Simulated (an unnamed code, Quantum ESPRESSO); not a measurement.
# Work function of K(100), 7 layers, part 2 of 6

Wanted: work functions and the surface dipole of K(100), 7 layers at several levels, with their cost.

Quantum ESPRESSO 7.5; plane-wave DFT, PBE, GBRV ultrasoft pseudopotentials; geometry and cross-check by the unnamed code with PAW datasets.

So far. Step 2 (Relaxation with the unnamed code):  Held were the atoms numbered 3, 4 and 5; the forces quoted are those on the free ones.

### Step 3. SCF with pw.x

The work function is the vacuum level less the Fermi level, so the run needs a vacuum wide enough for a flat potential.

Level of this step: plane-wave DFT, PBE, GBRV ultrasoft pseudopotentials (Quantum ESPRESSO 7.5).

The input, scf.in:

```
&control
  prefix = 'scf'
  outdir = './out'
  pseudo_dir = './pseudo'
  calculation = 'scf'
  tprnfor = .true.
/
&system
  ibrav = 0
  nat = 7
  ntyp = 1
  ecutwfc = 40
  ecutrho = 200
  occupations = 'smearing'
  smearing = 'mv'
  degauss = 0.02
/
&electrons
  conv_thr = 1e-07
  mixing_beta = 0.4
  electron_maxstep = 120
  mixing_mode = 'local-TF'
/
ATOMIC_SPECIES
  K   39.0983  k_pbe_v1.4.uspp.F.UPF
CELL_PARAMETERS angstrom
  5.23000000000000 0.00000000000000 0.00000000000000
  0.00000000000000 5.23000000000000 0.00000000000000
  0.00000000000000 0.00000000000000 31.69000000000000
ATOMIC_POSITIONS crystal
  K   -0.000000000000 -0.000000000000 0.252363736983
  K   0.500000000000 0.500000000000 0.337407630540
  K   0.000000000000 0.000000000000 0.417481855500
  K   0.500000000000 0.500000000000 0.500000000000
  K   0.000000000000 0.000000000000 0.582518144500
  K   0.500000000000 0.500000000000 0.662592348623
  K   0.000000000000 -0.000000000000 0.747636167270
K_POINTS automatic
  4 4 1 0 0 0
```

Command:

```console
OMP_NUM_THREADS=1 mpirun -n 4 pw.x -nk 1 -in scf.in > scf.out
```

The log of the run:

```text
Program PWSCF v.7.5 starts
[citation notice left out]

     Parallel version (MPI & OpenMP), running on       4 processor cores
     Number of MPI processes:                 4
     Threads/MPI process:                     1

     MPI processes distributed on     1 nodes
[...]
Current dimensions of program PWSCF are:
     Max number of different atomic species (ntypx) = 10
     Max number of k-points (npk) =  40000
     Max angular momentum in pseudopotentials (lmaxx) =  4
     Message from routine setup:
     using ibrav=0 with symmetry is DISCOURAGED, use correct ibrav instead

     R & G space division:  proc/nbgrp/npool/nimage =       4
     Subspace diagonalization in iterative solution of the eigenvalue problem:
     a serial algorithm will be used

     Parallelization info
     --------------------
     sticks:   dense  smooth     PW     G-vecs:    dense   smooth      PW
     Min         391     309     88                69895    49953    7687
     Max         392     310     90                69910    49966    7694
     Sum        1565    1237    357               279601   199829   30765

     Using Slab Decomposition

     bravais-lattice index     =            0
     lattice parameter (alat)  =       9.8833  a.u.
     unit-cell volume          =    5849.5468 (a.u.)^3
     number of atoms/cell      =            7
     number of atomic types    =            1
     number of electrons       =        63.00
     number of Kohn-Sham states=           38
     kinetic-energy cutoff     =      40.0000  Ry
     charge density cutoff     =     200.0000  Ry
     scf convergence threshold =      1.0E-07
     mixing beta               =       0.4000
     number of iterations used =            8  local-TF  mixing
     Exchange-correlation=  SLA  PW   PBX  PBC
                           (   1   4   3   4   0   0   0)

     celldm(1)=   9.883268  celldm(2)=   0.000000  celldm(3)=   0.000000
     celldm(4)=   0.000000  celldm(5)=   0.000000  celldm(6)=   0.000000

     crystal axes: (cart. coord. in units of alat)
               a(1) = (   1.000000   0.000000   0.000000 )
               a(2) = (   0.000000   1.000000   0.000000 )
               a(3) = (   0.000000   0.000000   6.059273 )

     reciprocal axes: (cart. coord. in units 2 pi/alat)
               b(1) = (  1.000000  0.000000  0.000000 )
               b(2) = (  0.000000  1.000000  0.000000 )
               b(3) = (  0.000000  0.000000  0.165036 )

     PseudoPot. # 1 for K  read from file:
     ./pseudo/k_pbe_v1.4.uspp.F.UPF
     Pseudo is Ultrasoft + core correction, Zval =  9.0
     Generated by new atomic code, or converted to UPF format
     Using radial grid of  841 points,  6 beta functions with:
                l(1) =   0
                l(2) =   0
                l(3) =   1
                l(4) =   1
                l(5) =   2
                l(6) =   2
     Q(r) pseudized with  6 coefficients,  rinner =    1.500   1.500   1.500
                                                       1.500   1.500

     atomic species   valence    mass     pseudopotential
     K                 9.00    39.09830     K ( 1.00)

     16 Sym. Ops., with inversion, found

   Cartesian axes

     site n.     atom                  positions (alat units)
         1        K      tau(   1) = (   0.0000000   0.0000000   1.5291409  )
         2        K      tau(   2) = (   0.5000000   0.5000000   2.0444451  )
         3        K      tau(   3) = (   0.0000000   0.0000000   2.5296367  )
         4        K      tau(   4) = (   0.5000000   0.5000000   3.0296367  )
         5        K      tau(   5) = (   0.0000000   0.0000000   3.5296367  )
         6        K      tau(   6) = (   0.5000000   0.5000000   4.0148282  )
         7        K      tau(   7) = (   0.0000000   0.0000000   4.5301320  )

     number of k points=     6  Marzari-Vanderbilt smearing, width (Ry)=  0.0200
                       cart. coord. in units 2pi/alat
        k(    1) = (   0.0000000   0.0000000   0.0000000), wk =   0.1250000
        k(    2) = (   0.0000000   0.2500000   0.0000000), wk =   0.5000000
        k(    3) = (   0.0000000  -0.5000000   0.0000000), wk =   0.2500000
        k(    4) = (   0.2500000   0.2500000   0.0000000), wk =   0.5000000
        k(    5) = (   0.2500000  -0.5000000   0.0000000), wk =   0.5000000
        k(    6) = (  -0.5000000  -0.5000000   0.0000000), wk =   0.1250000

     Dense  grid:   279601 G-vectors     FFT dimensions: (  45,  45, 270)

     Smooth grid:   199829 G-vectors     FFT dimensions: (  40,  40, 243)

     Initial potential from superposition of free atoms

     starting charge      59.4761, renormalised to      63.0000

     negative rho (up, down):  2.457E-04 0.000E+00
     Starting wfcs are   56 randomized atomic wfcs

     Self-consistent Calculation

     iteration #  1     ecut=    40.00 Ry     beta= 0.40
     Davidson diagonalization with overlap
     ethr =  1.00E-02,  avg # of iterations =  4.7

     negative rho (up, down):  5.991E-03 0.000E+00

     total energy              =    -399.24124534 Ry
     estimated scf accuracy    <       1.35698821 Ry

     iteration #  2     ecut=    40.00 Ry     beta= 0.40
[...]
negative rho (up, down):  5.119E-02 0.000E+00

[...]
total energy              =    -398.55274517 Ry
     estimated scf accuracy    <       0.93487160 Ry

     iteration #  3     ecut=    40.00 Ry     beta= 0.40
[...]
negative rho (up, down):  5.727E-02 0.000E+00

[...]
total energy              =    -399.10812947 Ry
     estimated scf accuracy    <       0.29010823 Ry

     iteration #  4     ecut=    40.00 Ry     beta= 0.40
[...]
negative rho (up, down):  7.778E-02 0.000E+00

[...]
total energy              =    -399.43057142 Ry
     estimated scf accuracy    <       0.72989991 Ry

     iteration #  5     ecut=    40.00 Ry     beta= 0.40
[...]
negative rho (up, down):  5.733E-02 0.000E+00

[...]
total energy              =    -399.48516154 Ry
     estimated scf accuracy    <       1.59731903 Ry

     iteration #  6     ecut=    40.00 Ry     beta= 0.40
[...]
negative rho (up, down):  2.323E-01 0.000E+00
[...]
total energy              =    -398.93286245 Ry
     estimated scf accuracy    <       1.45253057 Ry

     iteration # 10     ecut=    40.00 Ry     beta= 0.40
[...]
negative rho (up, down):  1.360E-01 0.000E+00

[...]
total energy              =    -398.93310493 Ry
     estimated scf accuracy    <       1.47096009 Ry

     iteration # 11     ecut=    40.00 Ry     beta= 0.40
[...]
negative rho (up, down):  1.164E-01 0.000E+00

[...]
total energy              =    -398.85882430 Ry
     estimated scf accuracy    <       1.35222169 Ry

     iteration # 12     ecut=    40.00 Ry     beta= 0.40
[...]
negative rho (up, down):  1.524E-01 0.000E+00

[...]
total energy              =    -398.91015850 Ry
     estimated scf accuracy    <       0.08991445 Ry

     iteration # 13     ecut=    40.00 Ry     beta= 0.40
[...]
negative rho (up, down):  1.416E-01 0.000E+00

[...]
total energy              =    -398.89362737 Ry
     estimated scf accuracy    <       0.13547398 Ry

     iteration # 14     ecut=    40.00 Ry     beta= 0.40
[...]
negative rho (up, down):  1.224E-01 0.000E+00

[...]
total energy              =    -398.89198693 Ry
     estimated scf accuracy    <       0.04301090 Ry

[...]
iteration # 24     ecut=    40.00 Ry     beta= 0.40
[...]
negative rho (up, down):  2.227E-03 0.000E+00

[...]
total energy              =    -398.88420324 Ry
     estimated scf accuracy    <       0.00015222 Ry

     iteration # 25     ecut=    40.00 Ry     beta= 0.40
[...]
negative rho (up, down):  4.633E-04 0.000E+00

[...]
total energy              =    -398.88417974 Ry
     estimated scf accuracy    <       0.00002262 Ry

     iteration # 26     ecut=    40.00 Ry     beta= 0.40
[...]
c_bands:  1 eigenvalues not converged
[...]
negative rho (up, down):  6.209E-05 0.000E+00

[...]
total energy              =    -398.88418652 Ry
     estimated scf accuracy    <       0.00000208 Ry

     iteration # 27     ecut=    40.00 Ry     beta= 0.40
[...]
c_bands:  1 eigenvalues not converged
[...]
negative rho (up, down):  1.612E-06 0.000E+00

[...]
total energy              =    -398.88418582 Ry
     estimated scf accuracy    <       0.00000174 Ry

     iteration # 28     ecut=    40.00 Ry     beta= 0.40
[...]
negative rho (up, down):  8.392E-07 0.000E+00

[...]
total energy              =    -398.88418586 Ry
     estimated scf accuracy    <       0.00000073 Ry

     iteration # 29     ecut=    40.00 Ry     beta= 0.40
[...]
negative rho (up, down):  5.102E-06 0.000E+00

[...]
total energy              =    -398.88418684 Ry
     estimated scf accuracy    <       0.00000038 Ry

     iteration # 30     ecut=    40.00 Ry     beta= 0.40
[...]
negative rho (up, down):  3.278E-05 0.000E+00

[...]
total energy              =    -398.88418709 Ry
     estimated scf accuracy    <       0.00000017 Ry

     iteration # 31     ecut=    40.00 Ry     beta= 0.40
[...]
negative rho (up, down):  2.076E-05 0.000E+00

[...]
End of self-consistent calculation

          k = 0.0000 0.0000 0.0000 ( 24865 PWs)   bands (ev):

   -32.2897 -32.2897 -31.8818 -31.8816 -31.8813 -31.8332 -31.8331 -15.7712
   -15.7711 -15.7459 -15.7459 -15.7458 -15.7458 -15.3639 -15.3633 -15.3631
   -15.3631 -15.3595 -15.3553 -15.3553 -15.3520 -15.3520 -15.3158 -15.3023
   -15.2978 -15.2978 -15.2930 -15.2930  -1.8639  -1.5988  -1.1561  -0.5747
     0.0695   0.7148   1.3123   1.8579   1.9214   1.9690

          k = 0.0000 0.2500 0.0000 ( 24954 PWs)   bands (ev):

   -32.2896 -32.2896 -31.8815 -31.8814 -31.8812 -31.8331 -31.8331 -15.7709
   -15.7708 -15.7517 -15.7516 -15.7453 -15.7453 -15.3739 -15.3709 -15.3637
   -15.3636 -15.3596 -15.3588 -15.3531 -15.3526 -15.3516 -15.3088 -15.3063
   -15.2995 -15.2988 -15.2968 -15.2952  -1.4738  -1.2175  -0.7895  -0.2246
     0.4005   1.0171   1.1169   1.3326   1.6111   1.6758

          k = 0.0000-0.5000 0.0000 ( 24980 PWs)   bands (ev):

   -32.2895 -32.2895 -31.8813 -31.8812 -31.8810 -31.8332 -31.8330 -15.7706
   -15.7705 -15.7573 -15.7571 -15.7448 -15.7448 -15.3821 -15.3766 -15.3696
   -15.3659 -15.3647 -15.3541 -15.3507 -15.3506 -15.3503 -15.3065 -15.3058
   -15.3017 -15.3014 -15.3011 -15.2958  -0.3874  -0.3772  -0.1669  -0.1332
     0.2089   0.2573   0.6398   0.8800   1.2854   1.3896

          k = 0.2500 0.2500 0.0000 ( 24984 PWs)   bands (ev):

   -32.2895 -32.2895 -31.8814 -31.8812 -31.8810 -31.8331 -31.8330 -15.7703
   -15.7703 -15.7511 -15.7511 -15.7510 -15.7509 -15.3719 -15.3705 -15.3687
   -15.3629 -15.3621 -15.3619 -15.3578 -15.3572 -15.3519 -15.3077 -15.3061
   -15.3035 -15.3015 -15.2981 -15.2948  -1.0972  -0.8468  -0.4294   0.1226
     0.7279   1.2880   1.3379   1.4702   1.4930   1.8527

          k = 0.2500-0.5000 0.0000 ( 25058 PWs)   bands (ev):

   -32.2894 -32.2893 -31.8812 -31.8811 -31.8809 -31.8330 -31.8329 -15.7698
   -15.7698 -15.7568 -15.7567 -15.7506 -15.7505 -15.3769 -15.3721 -15.3716
   -15.3695 -15.3692 -15.3587 -15.3571 -15.3564 -15.3493 -15.3107 -15.3088
   -15.3018 -15.3007 -15.2999 -15.2988  -0.0517  -0.0382   0.1681   0.2055
     0.5470   0.5895   1.0377   1.1018   1.5717   1.6387

          k =-0.5000-0.5000 0.0000 ( 25068 PWs)   bands (ev):

   -32.2892 -32.2892 -31.8810 -31.8810 -31.8808 -31.8329 -31.8328 -15.7690
   -15.7689 -15.7563 -15.7563 -15.7561 -15.7561 -15.3810 -15.3810 -15.3692
   -15.3692 -15.3626 -15.3626 -15.3599 -15.3578 -15.3478 -15.3178 -15.3121
   -15.3052 -15.3052 -15.2965 -15.2965   0.7635   0.8020   0.9918   0.9918
     1.0094   1.1001   1.1328   1.1328   1.3896   1.3897

     the Fermi energy is     0.1814 ev

!    total energy              =    -398.88418722 Ry
     estimated scf accuracy    <       0.00000004 Ry
     smearing contrib. (-TS)   =      -0.00192849 Ry
     internal energy E=F+TS    =    -398.88225872 Ry

     The total energy is F=E-TS. E is the sum of the following terms:
     one-electron contribution =   -1200.83315385 Ry
     hartree contribution      =     599.19246968 Ry
     xc contribution           =     -62.72494948 Ry
     ewald contribution        =     265.48337493 Ry

     convergence has been achieved in  31 iterations

     negative rho (up, down):  2.076E-05 0.000E+00

     Forces acting on atoms (cartesian axes, Ry/au):

     atom    1 type  1   force =     0.00000000    0.00000000    0.00040769
     atom    2 type  1   force =     0.00000000    0.00000000    0.00039544
     atom    3 type  1   force =     0.00000000    0.00000000    0.00014153
     atom    4 type  1   force =     0.00000000    0.00000000    0.00000000
     atom    5 type  1   force =     0.00000000    0.00000000   -0.00014153
     atom    6 type  1   force =     0.00000000    0.00000000   -0.00039544
     atom    7 type  1   force =     0.00000000    0.00000000   -0.00040769

     Total force =     0.000828     Total SCF correction =     0.000375
     SCF correction compared to forces is large: reduce conv_thr to get better values

[...]
=------------------------------------------------------------------------------=
   JOB DONE.
=------------------------------------------------------------------------------=
```

Read from the output:

```
free energy  : -5427.0958 eV
Fermi energy : 0.1814 eV
```

The run needed 31 iterations to bring the estimated error under 1e-07 Ry; the largest force on any atom, held or free, is 0.01 eV/Å.

### Step 4. Potential by pp.x

The vacuum level is read from the electrostatic potential (plot_num = 11), averaged over planes.

The input, pot.in:

```
&inputpp
  prefix = 'scf'
  outdir = './out'
  filplot = 'pot.dat'
  plot_num = 11
/
```

Command:

```console
OMP_NUM_THREADS=1 mpirun -n 4 pp.x -in pot.in > pot.out
```

The log of the run:

```text
[banner, memory and clock lines left out]
Program POST-PROC v.7.5 starts

          URL

     ./out/scf.save/

     IMPORTANT: XC functional enforced from input :
     Exchange-correlation= PBE
                           (   1   4   3   4   0   0   0)
     Any further DFT definition will be discarded
     Please, verify this is what you really want

     negative rho (up, down):  2.076E-05 0.000E+00

     Calling punch_plot, plot_num =  11
     Writing data to file  pot.dat
     Message from routine chdens:
     namelist plot not found or invalid, exiting
```

Numbers from this step:

* work function of the upper face: 2.216 eV
* slope of the potential above: 0.003762 eV/Å
* upper vacuum line continued to the top atoms, over the Fermi level: 2.197 eV
* work function of the lower face: 2.217 eV
* slope of the potential below: -0.002674 eV/Å
* lower vacuum line continued to the bottom atoms, over the Fermi level: 2.202 eV

The potential energy, planar mean oscillates, so the rows of the table below give means over windows of 2.58 Å about each position, cut where the curve ends. Its maxima inside the range that stand out by 2 % of the span (Å: eV): 9.4: 1.05, 12.0: 0.891, 14.6: 0.997, 17.1: 0.997, 19.7: 0.891, 22.3: 1.05. Its minima: 8.0: -4.94, 10.7: -4.72, 13.3: -4.65, 15.8: -4.77, 18.4: -4.65, 21.0: -4.72, 23.7: -4.94.

Electrostatic potential energy of an electron; zero at the Fermi level. Table of potential energy, planar mean by z; means over each step:

z (Å), potential energy, planar mean (eV) and a bar from the least value:
```
     1.29       2.22 ##############################
     3.87       2.19 ##############################
     6.45       0.92 ###################
     9.03      -1.05 ##
    11.61      -1.27 
    14.19      -1.10 #
    16.77      -1.13 #
    19.35      -1.25 
    21.93      -1.03 ##
    24.51      -0.79 ####
    27.09       2.14 #############################
    29.67       2.22 ##############################
```

Electrostatic potential energy in the ca plane at fractional y = 0.000, with atoms of K within 0.2 Å of it. With pseudopotentials it is smooth inside the atoms' cores, unlike the true potential.

Ten even steps from '0' (-65 eV) to '9' (2 eV), each cell a mean:
```
10048999999998400179999999986100589999999999
64478999999999744689999999998645789999999999
88899999999999988899999999999888999999999999
99999999999999999999999999999999999999999999
99999999999999999999999999999999999999999999
99999999999999999999999999999999999999999999
99999999999999999999999999999999999999999999
99999999999999999999999999999999999999999999
99999999999999999999999999999999999999999999
99999999999999999999999999999999999999999999
99999999999999999999999999999999999999999999
76689999999999876789999999998767899999999999
31158999999998611379999999997201689999999999
00027999999998300068999999986000389999999999
```
Columns run along c (16.0 Å, from fractional 0.40 to 0.91 of the cell; values clipped at the 3rd and 97th percentile), rows up along a (5.2 Å). Atoms in or near the plane, at fractional coordinates: K at (0.42, 0.00), K at (0.58, 0.00), K at (0.75, 0.00).

A straight line through the vacuum has a slope of 4 meV/Å; the tail of the density may enter that fit.

### Step 5. Planar and running averages

average.x takes the planar mean and smooths it over a window of one repeat.

The input, avg.in:

```
1
pot.dat
1.0
485
3
4.9416338159
```

Command:

```console
OMP_NUM_THREADS=1 average.x < avg.in > avg.out
```

The log of the run:

```text
[banner, memory and clock lines left out]
Program AVERAGE v.7.5 starts

          URL

     Reading header from file  pot.dat
     Reading data from file  pot.dat
     Output written to file avg.dat

[...]
```

Read from the output:

| Quantity | Value |
| --- | --- |
| average.x's running mean inside the slab, on the run's own zero | -0.9867 eV |
| mean potential by an exact Fourier window inside the slab, on the run's own zero | -0.9866 eV |

The potential energy (planar mean) oscillates, so the rows of the table below give means over windows of 2.61 Å about each position, cut where the curve ends. Its maxima inside the range that stand out by 2 % of the span (Å: eV): 9.3: 1.05, 12.0: 0.890, 14.5: 0.998, 17.2: 0.998, 19.7: 0.890, 22.3: 1.05. Its minima: 8.0: -4.92, 10.7: -4.72, 13.3: -4.64, 15.9: -4.75, 18.5: -4.65, 21.0: -4.72, 23.7: -4.94.

Electrostatic potential energy of an electron; zero at the Fermi level; window 2.6150 Å. Table of potential energy by z; means over each step:

```csv
z (Å),planar mean (eV),running mean (eV)
1.30,2.22,2.22
3.92,2.19,2.17
6.53,0.719,0.517
9.14,-1.04,-1.13
11.75,-1.31,-1.22
14.36,-1.13,-1.14
16.97,-1.14,-1.15
19.58,-1.31,-1.22
22.19,-1.00,-1.12
24.80,-0.240,0.0619
27.41,2.17,2.14
30.02,2.22,2.22
```

Where the running mean is not flat inside, average.x's window, rounded to the grid, doesn't match the spacings there.

[end of part 2 of 6]

[Logs are printed without paths, hosts, clocks, repeated set-up lines and the standing remarks that a program may print on its own settings, such as how far it seeks lower states.]

[Hosts, paths, dates, database ids (printed as entryN), source tags and the programs' standing remarks are cut or masked in the printed files.]

[Maps of the electrostatic potential energy from the unnamed code leave out the sawtooth potential of an applied field or a dipole correction, so their vacuum need not be flat; planar profiles and work functions include it.]
